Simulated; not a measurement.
Consider a crystal of Mo₂W₃ in space group Fmmm (No. 69), with Mo on 8i; W on 8i and 4a. The guess for Mo₂W₃ was proposed by analogy with related compounds.

Level of theory: DFT PBE, scalar-relativistic, plane waves, PAW. Cutoff 420 eV, Γ-centred mesh, Gaussian smearing, no spin polarisation.

Energies over the elements count from the elements' standard structures at the same level, with no fitted energy shifts.

Problem. Give the relaxed lattice parameters and positions.

Solution.

Space group Fmmm (No. 69). a = 3.174 Å, b = 4.486 Å, c = 22.467 Å, α = 90.00°, β = 90.00°, γ = 90.00°
```csv
atom,site,symmetry,x,y,z
Mo,8i,mm2,0.0000,0.0000,0.4002
W,8i,mm2,0.5000,0.0000,0.3001
W,4a,mmm,0.0000,0.0000,0.0000
```

Mo is surrounded by 4 Mo at 2.75 Å, 4 W at 2.75 Å, 4 W at 3.17 Å and 2 Mo at 3.17 Å; W on a site of symmetry mm2 has 6 W at 2.75–2.76 Å, 2 Mo at 2.75 Å, 4 W at 3.17–3.18 Å and 2 Mo at 3.17 Å; W on a site of symmetry mmm has 4 W at 2.75 Å, 4 Mo at 2.75 Å, 4 Mo at 3.17 Å and 2 W at 3.17 Å. Another local minimum with the same sites may exist.

Problem. Where does its energy lie, and is it a metal?

Solution. The energy over the elements is 0.00 eV/atom and the gap on the 12×12×12 mesh of the 5-atom cell is 0 eV (a metal). The formation energy is too near zero to say whether this cell lies below the elements.

The last run used Gaussian smearing of 0.10 eV. For metals, differences of a few meV/atom aren't resolved. Spin–orbit coupling, which can matter for W, is left out. A structure relaxed within its symmetry needn't be a true minimum.

Wall time of the runs with 5 atoms in the input, where recorded: PBE single point, 51 s; PBE cell relaxation (2 runs), 95 s to 9.2 min each. They ran on one thread of Intel Xeon at 2.5 GHz (Skylake/Cascade Lake). Launch command: `dft run input.yaml --threads 1 --pin off --max-ram 2560MiB --backend cpu --events-out ev --progress --plain --runs-dir out`. Each time covers all that its run computed. The hosts were shared with other jobs. The program was a development build.
